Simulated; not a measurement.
CrN: equation of state with PBE

Crystal: CrN.

```xyz
2
Lattice="2.8962 0.0000 0.0000 -1.4481 2.5082 0.0000 0.0000 0.0000 2.8266" Properties=species:S:1:pos:R:3 pbc="T T T"
Cr    0.0000    0.0000    0.0000
N     1.4481    0.8361    1.4133
```

The cell comes from a database or a generator and needn't be the stable form of this composition.

| Item | Value |
| --- | --- |
| Program | unnamed code |
| Task | equation of state |
| Functional | PBE |
| Potentials or basis | built-in PAW |
| Cutoff | 420 eV |
| Density cutoff | 1680 eV |
| k mesh | 11 × 11 × 9 |
| Occupations | fermi-dirac, width 0.05 eV |
| Spin | collinear spin, ferromagnetic start |
| Starting moments | [3.0, 0.0] μB |

The equilibrium volume is outside the volumes run.

Energy against volume, from the lowest point:
```csv
volume (Å³/atom),energy (meV/atom)
9.651,0.00
9.856,56.27
10.061,114.80
10.267,175.33
10.472,237.60
10.677,301.32
10.883,366.27
```

All runs of the series together: 75 s on 2 threads of Intel(R) Xeon(R) Processor @ 2.50GHz (Skylake/Cascade Lake), with other jobs on the host.
